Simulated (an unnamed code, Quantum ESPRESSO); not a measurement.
# Ni(111), 4 layers, one monolayer of N on fcc sites against a metal electrode, part 6 of 7

How does the Fermi level of Ni(111), 4 layers, one monolayer of N on fcc sites move as charge is added against a counter-electrode?

Quantum ESPRESSO 7.5; plane-wave DFT, PBE, GBRV ultrasoft pseudopotentials; geometry by the unnamed code with PAW datasets.

So far. Step 11 (SCF with pw.x: constant Fermi level -4.0 eV): The message: “c_bands (1): too many bands are not converged”. The eigensolver gave up; a looser start, smaller mixing or the cg solver usually get past it.

### 12. Self-consistent run: between two electrodes with a field of 0.004 Ry/bohr

bc2 puts electrodes at both ends of the cell; esm_efield times the cell length sets the bias between them, and the slab stays neutral.

bc2.in reads:

```
&control
  prefix = 'bc2'
  outdir = './out'
  pseudo_dir = './pseudo'
  calculation = 'scf'
  tprnfor = .true.
/
&system
  ibrav = 0
  nat = 5
  ntyp = 2
  ecutwfc = 40
  ecutrho = 200
  occupations = 'smearing'
  smearing = 'mv'
  degauss = 0.02
  assume_isolated = 'esm'
  esm_bc = 'bc2'
  esm_efield = 0.004
  nspin = 2
  starting_magnetization(1) = 0.12
/
&electrons
  conv_thr = 1e-07
  mixing_beta = 0.4
  electron_maxstep = 120
  mixing_mode = 'local-TF'
/
ATOMIC_SPECIES
  Ni  58.6934  ni_pbe_v1.4.uspp.F.UPF
  N   14.0070  n_pbe_v1.2.uspp.F.UPF
CELL_PARAMETERS angstrom
  2.48901586975992 0.00000000000000 0.00000000000000
  1.24450793487996 2.15555097363471 0.00000000000000
  0.00000000000000 0.00000000000000 24.09681884260000
ATOMIC_POSITIONS crystal
  Ni  -0.000000000000 -0.000000000000 -0.151493012324
  Ni  0.333333333333 0.333333333333 -0.067155201524
  Ni  0.666666666667 0.666666666667 0.016863749190
  Ni  -0.000000000000 -0.000000000000 0.105813146270
  N   0.333333333333 0.333333333333 0.151493012324
K_POINTS automatic
  12 12 1 0 0 0
```

Command:

```console
$ OMP_NUM_THREADS=1 mpirun -n 4 pw.x -nk 4 -in bc2.in > bc2.out
```

What it wrote:

```text
[banner, memory and clock lines left out]
Program PWSCF v.7.5 starts
[citation notice left out]

[...]
Message from routine setup:
[...]
bravais-lattice index     =            0
     lattice parameter (alat)  =       4.7036  a.u.
     unit-cell volume          =     872.4535 (a.u.)^3
     number of atoms/cell      =            5
     number of atomic types    =            2
     number of electrons       =        77.00
     number of Kohn-Sham states=           47
     kinetic-energy cutoff     =      40.0000  Ry
     charge density cutoff     =     200.0000  Ry
     scf convergence threshold =      1.0E-07
     mixing beta               =       0.4000
     number of iterations used =            8  local-TF  mixing
     Exchange-correlation= SLA  PW   PBE  PBE
                           (   1   4   3   4   0   0   0)

     Effective Screening Medium Method
     Boundary Conditions: Metal-Slab-Metal
     total charge in unit cell        =   0.0000
     field strength                   =   0.0040 Ry/a.u.
     grid points for fit at edges     =        4

[...]
PseudoPot. # 1 for Ni read from file:
     ./pseudo/ni_pbe_v1.4.uspp.F.UPF
     Pseudo is Ultrasoft + core correction, Zval = 18.0
     Generated by new atomic code, or converted to UPF format
     Using radial grid of  865 points,  6 beta functions with:
                l(1) =   0
                l(2) =   0
                l(3) =   1
                l(4) =   1
                l(5) =   2
                l(6) =   2
     Q(r) pseudized with 10 coefficients,  rinner =    0.980   0.980   0.980
                                                       0.980   0.980

     PseudoPot. # 2 for N  read from file:
     ./pseudo/n_pbe_v1.2.uspp.F.UPF
     Pseudo is Ultrasoft + core correction, Zval =  5.0
     Generated by new atomic code, or converted to UPF format
     Using radial grid of  729 points,  4 beta functions with:
                l(1) =   0
                l(2) =   0
                l(3) =   1
                l(4) =   1
     Q(r) pseudized with  8 coefficients,  rinner =    0.900   0.900   0.900

     atomic species   valence    mass     pseudopotential
     Ni               18.00    58.69340     Ni( 1.00)
     N                 5.00    14.00700     N ( 1.00)

     Starting magnetic structure
     atomic species   magnetization
     Ni              0.120
     N               0.000

      6 Sym. Ops. (no inversion) found

[...]
number of k points=    19  Marzari-Vanderbilt smearing, width (Ry)=  0.0200
[...]
Dense  grid:    41797 G-vectors     FFT dimensions: (  24,  24, 216)

     Smooth grid:    29967 G-vectors     FFT dimensions: (  20,  20, 192)

     Check: negative core charge=   -0.000013
     Generating pointlists ...
     new r_m :   0.3000 (alat units)  1.4110 (a.u.) for type    1
     new r_m :   0.3000 (alat units)  1.4110 (a.u.) for type    2

     Initial potential from superposition of free atoms

     starting charge      69.0000, renormalised to      77.0000

     negative rho (up, down):  1.038E-03 8.089E-04
     Starting wfcs are   56 randomized atomic wfcs

     Self-consistent Calculation

     iteration #  1     ecut=    40.00 Ry     beta= 0.40
     Davidson diagonalization with overlap
     c_bands:  3 eigenvalues not converged
     c_bands:  3 eigenvalues not converged
     c_bands:  3 eigenvalues not converged
     c_bands:  5 eigenvalues not converged
     c_bands:  1 eigenvalues not converged
     ethr =  1.00E-02,  avg # of iterations = 26.8

     negative rho (up, down):  1.330E-01 1.792E-01

     total energy              =   -1381.24509680 Ry
     estimated scf accuracy    <    1548.54466171 Ry

     total magnetization       =     1.42 Bohr mag/cell
     absolute magnetization    =     1.57 Bohr mag/cell

     iteration #  2     ecut=    40.00 Ry     beta= 0.40
[...]
negative rho (up, down):  1.695E-01 1.939E-01

[...]
total energy              =   -1380.00196310 Ry
     estimated scf accuracy    <     465.29530523 Ry

     total magnetization       =     0.59 Bohr mag/cell
     absolute magnetization    =     0.78 Bohr mag/cell

     iteration #  3     ecut=    40.00 Ry     beta= 0.40
[...]
negative rho (up, down):  1.306E-01 1.450E-01

[...]
total energy              =   -1391.87254687 Ry
     estimated scf accuracy    <      22.74552341 Ry

     total magnetization       =     1.78 Bohr mag/cell
     absolute magnetization    =     2.28 Bohr mag/cell

     iteration #  4     ecut=    40.00 Ry     beta= 0.40
[...]
negative rho (up, down):  1.112E-01 1.172E-01

[...]
total energy              =   -1391.55047147 Ry
     estimated scf accuracy    <       8.74126133 Ry

     total magnetization       =     1.32 Bohr mag/cell
     absolute magnetization    =     1.93 Bohr mag/cell

     iteration #  5     ecut=    40.00 Ry     beta= 0.40
[...]
negative rho (up, down):  1.036E-01 1.068E-01

[...]
total energy              =   -1392.77692831 Ry
     estimated scf accuracy    <      19.91572224 Ry

     total magnetization       =     1.19 Bohr mag/cell
     absolute magnetization    =     1.43 Bohr mag/cell

     iteration #  6     ecut=    40.00 Ry     beta= 0.40
[...]
negative rho (up, down):  9.732E-02 1.005E-01

[...]
total energy              =   -1393.14793643 Ry
     estimated scf accuracy    <       4.90587052 Ry

     total magnetization       =     2.18 Bohr mag/cell
     absolute magnetization    =     2.42 Bohr mag/cell

[...]
iteration # 39     ecut=    40.00 Ry     beta= 0.40
[...]
negative rho (up, down):  4.147E-04 5.038E-04

[...]
total energy              =   -1393.04912606 Ry
     estimated scf accuracy    <       0.00000087 Ry

     total magnetization       =     1.81 Bohr mag/cell
     absolute magnetization    =     2.31 Bohr mag/cell

     iteration # 40     ecut=    40.00 Ry     beta= 0.40
[...]
negative rho (up, down):  4.111E-04 5.008E-04

[...]
total energy              =   -1393.04917105 Ry
     estimated scf accuracy    <       0.00000128 Ry

     total magnetization       =     1.81 Bohr mag/cell
     absolute magnetization    =     2.31 Bohr mag/cell

     iteration # 41     ecut=    40.00 Ry     beta= 0.40
[...]
negative rho (up, down):  4.176E-04 5.080E-04

[...]
total energy              =   -1393.04918907 Ry
     estimated scf accuracy    <       0.00000011 Ry

     total magnetization       =     1.81 Bohr mag/cell
     absolute magnetization    =     2.31 Bohr mag/cell

     iteration # 42     ecut=    40.00 Ry     beta= 0.40
[...]
negative rho (up, down):  4.228E-04 5.136E-04

     Magnetic moment per site  (integrated on atomic sphere of radius R)
     atom   1 (R=0.300)  charge= 14.9891  magn=  0.7313
     atom   2 (R=0.300)  charge= 14.9874  magn=  0.7080
     atom   3 (R=0.300)  charge= 14.9914  magn=  0.5391
     atom   4 (R=0.300)  charge= 14.9935  magn= -0.0192
     atom   5 (R=0.300)  charge=  3.6769  magn= -0.0414

[...]
End of self-consistent calculation

 ------ SPIN UP ------------

          k = 0.0000 0.0000 0.0000 (  3775 PWs)   bands (ev):

  -109.4239-108.7092-108.4711-108.4297 -69.7954 -69.7370 -69.7370 -69.0999
   -68.9998 -68.9998 -68.8312 -68.8312 -68.7512 -68.7512 -68.7486 -68.7046
   -21.7149 -13.4483 -12.1271 -11.0975 -10.0078  -9.1150  -9.1150  -7.9801
    -7.4165  -7.3866  -7.3866  -7.3107  -7.3107  -7.1527  -7.1213  -7.1213
    -6.9417  -6.9417  -6.2139  -6.2139  -5.9030  -5.9030  -5.6164  -5.6164
    -5.4932  -4.8905  -1.9810  -1.9810   0.4231   0.6590   1.5094

          k = 0.0000 0.0962 0.0000 (  3747 PWs)   bands (ev):

  -109.4224-108.7077-108.4696-108.4283 -69.7937 -69.7489 -69.7399 -69.0979
   -69.0112 -69.0025 -68.8419 -68.8339 -68.7620 -68.7538 -68.7472 -68.7036
   -21.5765 -13.2171 -11.9265 -10.9270  -9.8452  -9.3175  -9.0537  -8.0356
    -7.4998  -7.4628  -7.3875  -7.3581  -7.2433  -7.2178  -7.1054  -7.0522
    -6.9585  -6.8685  -6.2668  -6.2469  -6.1299  -5.9005  -5.7008  -5.6121
    -5.2510  -4.2181  -2.2884  -2.0325   0.6280   0.8733   1.7120

[...]
the Fermi energy is    -4.9121 ev

!    total energy              =   -1393.04916248 Ry
     estimated scf accuracy    <       0.00000010 Ry
     smearing contrib. (-TS)   =       0.00022720 Ry
     internal energy E=F+TS    =   -1393.04938968 Ry

     The total energy is F=E-TS. E is the sum of the following terms:
     one-electron contribution =  -68212.76332912 Ry
     hartree contribution      =   34092.85198577 Ry
     xc contribution           =    -147.40644396 Ry
     ewald contribution        =   32874.26839763 Ry

     total magnetization       =     1.81 Bohr mag/cell
     absolute magnetization    =     2.31 Bohr mag/cell

     convergence has been achieved in  42 iterations

     negative rho (up, down):  4.228E-04 5.136E-04

     Forces acting on atoms (cartesian axes, Ry/au):

     atom    1 type  1   force =     0.00000000    0.00000000    0.00716994
     atom    2 type  1   force =     0.00000000    0.00000000   -0.00541967
     atom    3 type  1   force =     0.00000000    0.00000000   -0.00048031
     atom    4 type  1   force =     0.00000000    0.00000000   -0.00600994
     atom    5 type  2   force =    -0.00000000   -0.00000000    0.00550680

     Total force =     0.012143     Total SCF correction =     0.001997
     SCF correction compared to forces is large: reduce conv_thr to get better values

[...]
```

This step gave:

| Quantity | Value |
| --- | --- |
| Fermi energy | -4.912 eV |
| magnetization | 1.81 μB |
| absolute magnetization | 2.31 μB |
| site moments | 0.7313, 0.708, 0.5391, -0.0192, -0.0414 μB |
| slope of the potential below | -0.3415 eV/Å |
| vacuum line at the lower end of the cell, over the Fermi level | 7.391 eV |
| slope of the potential above | -0.3412 eV/Å |
| vacuum line at the upper end of the cell, over the Fermi level | 4.912 eV |

Electrostatic potential energy of an electron; zero at the Fermi level. The potential energy, planar mean by z:

```csv
z (Å),"potential energy, planar mean (eV)"
-12.0,7.37
-11.5,7.20
-11.0,7.03
-10.5,6.86
-10.0,6.69
-9.5,6.52
-9.0,6.35
-8.5,6.18
-8.0,6.01
-7.5,5.84
-7.0,5.66
-6.5,5.48
-6.0,5.24
-5.5,4.82
-5.0,3.70
-4.5,-0.100
-4.0,-15.8
-3.5,-23.0
-3.0,-4.27
-2.5,-0.843
-2.0,-14.6
-1.5,-23.9
-1.0,-5.40
-0.5,-0.778
0.0,-13.3
0.5,-24.3
1.0,-5.71
1.5,0.0797
2.0,-8.32
2.5,-26.0
3.0,-14.3
3.5,-14.0
4.0,-4.39
4.5,5.48
5.0,6.96
5.5,7.08
6.0,6.96
6.5,6.80
7.0,6.63
7.5,6.46
8.0,6.29
8.5,6.12
9.0,5.95
9.5,5.78
10.0,5.61
10.5,5.44
11.0,5.27
11.5,5.10
```

The set field of 0.103 V/Å over 24.1 Å is a bias of 2.48 V; the two ends of the cell differ by 2.48 eV. The slope in the vacuum is 0.341 eV/Å in size, more than the set field: the sheet's own dipole step, 2.43 eV at zero charge, adds to what the vacuum must drop, and the slab carries little of it.

### 13. Self-consistent run, with smearing = gaussian and degauss = 0.05

How much does a setting matter? One run is repeated with a change.

q3.w0.in reads:

```
&control
  prefix = 'q3.w0'
  outdir = './out'
  pseudo_dir = './pseudo'
  calculation = 'scf'
  tprnfor = .true.
/
&system
  ibrav = 0
  nat = 5
  ntyp = 2
  ecutwfc = 40
  ecutrho = 200
  occupations = 'smearing'
  smearing = 'gaussian'
  degauss = 0.05
  assume_isolated = 'esm'
  esm_bc = 'bc3'
  tot_charge = 0.008
  nspin = 2
  starting_magnetization(1) = 0.12
/
&electrons
  conv_thr = 1e-08
  mixing_beta = 0.4
  electron_maxstep = 120
  mixing_mode = 'local-TF'
/
ATOMIC_SPECIES
  Ni  58.6934  ni_pbe_v1.4.uspp.F.UPF
  N   14.0070  n_pbe_v1.2.uspp.F.UPF
CELL_PARAMETERS angstrom
  2.48901586975992 0.00000000000000 0.00000000000000
  1.24450793487996 2.15555097363471 0.00000000000000
  0.00000000000000 0.00000000000000 24.09681884260000
ATOMIC_POSITIONS crystal
  Ni  -0.000000000000 -0.000000000000 -0.054347409193
  Ni  0.333333333333 0.333333333333 0.029990401607
  Ni  0.666666666667 0.666666666667 0.114009352321
  Ni  -0.000000000000 -0.000000000000 0.202958749401
  N   0.333333333333 0.333333333333 0.248638615455
K_POINTS automatic
  12 12 1 0 0 0
```

Command:

```console
$ OMP_NUM_THREADS=1 mpirun -n 4 pw.x -nk 4 -in q3.w0.in > q3.w0.out
```

What it wrote:

```text
[banner, memory and clock lines left out]
Program PWSCF v.7.5 starts

          URL

     Message from routine setup:
     using ibrav=0 with symmetry is DISCOURAGED, use correct ibrav instead

     G-vector sticks info

     bravais-lattice index     =            0
     lattice parameter (alat)  =       4.7036  a.u.
     unit-cell volume          =     872.4535 (a.u.)^3
     number of atoms/cell      =            5
     number of atomic types    =            2
     number of electrons       =        76.99
     number of Kohn-Sham states=           46
     kinetic-energy cutoff     =      40.0000  Ry
     charge density cutoff     =     200.0000  Ry
     scf convergence threshold =      1.0E-08
     mixing beta               =       0.4000
     number of iterations used =            8  local-TF  mixing
     Exchange-correlation= SLA  PW   PBE  PBE
                           (   1   4   3   4   0   0   0)

     Effective Screening Medium Method
     Boundary Conditions: Vacuum-Slab-Metal
     total charge in unit cell        =   0.0080
     grid points for fit at edges     =        4

     celldm(1)=   4.703558  celldm(2)=   0.000000  celldm(3)=   0.000000
     celldm(4)=   0.000000  celldm(5)=   0.000000  celldm(6)=   0.000000

     crystal axes: (cart. coord. in units of alat)
               a(1) = (   1.000000   0.000000   0.000000 )
               a(2) = (   0.500000   0.866025   0.000000 )
               a(3) = (   0.000000   0.000000   9.681264 )

     reciprocal axes: (cart. coord. in units 2 pi/alat)
               b(1) = (  1.000000 -0.577350  0.000000 )
               b(2) = (  0.000000  1.154701  0.000000 )
               b(3) = (  0.000000  0.000000  0.103292 )

     PseudoPot. # 1 for Ni read from file:
     ./pseudo/ni_pbe_v1.4.uspp.F.UPF
     Pseudo is Ultrasoft + core correction, Zval = 18.0
     Generated by new atomic code, or converted to UPF format
     Using radial grid of  865 points,  6 beta functions with:
                l(1) =   0
                l(2) =   0
                l(3) =   1
                l(4) =   1
                l(5) =   2
                l(6) =   2
     Q(r) pseudized with 10 coefficients,  rinner =    0.980   0.980   0.980
                                                       0.980   0.980

     PseudoPot. # 2 for N  read from file:
     ./pseudo/n_pbe_v1.2.uspp.F.UPF
     Pseudo is Ultrasoft + core correction, Zval =  5.0
     Generated by new atomic code, or converted to UPF format
     Using radial grid of  729 points,  4 beta functions with:
                l(1) =   0
                l(2) =   0
                l(3) =   1
                l(4) =   1
     Q(r) pseudized with  8 coefficients,  rinner =    0.900   0.900   0.900

     atomic species   valence    mass     pseudopotential
     Ni               18.00    58.69340     Ni( 1.00)
[...]
negative rho (up, down):  4.076E-04 4.095E-04

     total energy              =   -1393.09311730 Ry
     estimated scf accuracy    <       0.00000185 Ry

     total magnetization       =     0.75 Bohr mag/cell
     absolute magnetization    =     0.85 Bohr mag/cell

     iteration #115     ecut=    40.00 Ry     beta= 0.40
     Davidson diagonalization with overlap
     ethr =  2.40E-09,  avg # of iterations =  1.0

     negative rho (up, down):  4.129E-04 4.257E-04

     total energy              =   -1393.09344750 Ry
     estimated scf accuracy    <       0.00000250 Ry

     total magnetization       =     0.75 Bohr mag/cell
     absolute magnetization    =     0.85 Bohr mag/cell

     iteration #116     ecut=    40.00 Ry     beta= 0.40
     Davidson diagonalization with overlap
     ethr =  2.40E-09,  avg # of iterations =  5.3

     negative rho (up, down):  4.188E-04 4.342E-04

     total energy              =   -1393.09341154 Ry
     estimated scf accuracy    <       0.00000122 Ry

     total magnetization       =     0.76 Bohr mag/cell
     absolute magnetization    =     0.86 Bohr mag/cell

     iteration #117     ecut=    40.00 Ry     beta= 0.40
     Davidson diagonalization with overlap
     ethr =  1.59E-09,  avg # of iterations =  5.0

     negative rho (up, down):  4.182E-04 4.260E-04

     total energy              =   -1393.09308771 Ry
     estimated scf accuracy    <       0.00000070 Ry

     total magnetization       =     0.77 Bohr mag/cell
     absolute magnetization    =     0.88 Bohr mag/cell

     iteration #118     ecut=    40.00 Ry     beta= 0.40
     Davidson diagonalization with overlap
     ethr =  9.04E-10,  avg # of iterations =  7.8

     negative rho (up, down):  4.281E-04 4.267E-04

     total energy              =   -1393.09322226 Ry
     estimated scf accuracy    <       0.00000049 Ry

     total magnetization       =     0.80 Bohr mag/cell
     absolute magnetization    =     0.91 Bohr mag/cell

     iteration #119     ecut=    40.00 Ry     beta= 0.40
     Davidson diagonalization with overlap
     ethr =  6.41E-10,  avg # of iterations =  1.2

     negative rho (up, down):  4.334E-04 4.300E-04

     total energy              =   -1393.09319329 Ry
     estimated scf accuracy    <       0.00000247 Ry

     total magnetization       =     0.80 Bohr mag/cell
     absolute magnetization    =     0.91 Bohr mag/cell

     iteration #120     ecut=    40.00 Ry     beta= 0.40
     Davidson diagonalization with overlap
     ethr =  6.41E-10,  avg # of iterations =  4.9

     negative rho (up, down):  4.482E-04 4.387E-04

     total energy              =   -1393.09299992 Ry
     estimated scf accuracy    <       0.00000086 Ry

     total magnetization       =     0.80 Bohr mag/cell
     absolute magnetization    =     0.92 Bohr mag/cell

     End of self-consistent calculation

     convergence NOT achieved after 120 iterations: stopping

     XML data file, charge density

Note: The following floating-point exceptions are signalling: IEEE_DIVIDE_BY_ZERO IEEE_UNDERFLOW_FLAG
Note: The following floating-point exceptions are signalling: IEEE_DIVIDE_BY_ZERO IEEE_UNDERFLOW_FLAG
Note: The following floating-point exceptions are signalling: IEEE_DIVIDE_BY_ZERO IEEE_UNDERFLOW_FLAG
Note: The following floating-point exceptions are signalling: IEEE_DIVIDE_BY_ZERO IEEE_UNDERFLOW_FLAG
```

The run ended without convergence. The estimated SCF accuracy went from 4.16e+03 Ry in the first cycle kept to 4.9e-07 Ry at best and 8.6e-07 Ry in the last.

More iterations help only where the error still falls; otherwise the mixing, the start or the set-up has to change.

[end of part 6 of 7]

[Logs are printed without paths, hosts, clocks, repeated set-up lines and the standing remarks that a program may print on its own settings, such as how far it seeks lower states.]

[Hosts, paths, dates, database ids (printed as entryN), source tags and the programs' standing remarks are cut or masked in the printed files.]

[Maps of the electrostatic potential energy from the unnamed code leave out the sawtooth potential of an applied field or a dipole correction, so their vacuum need not be flat; planar profiles and work functions include it.]
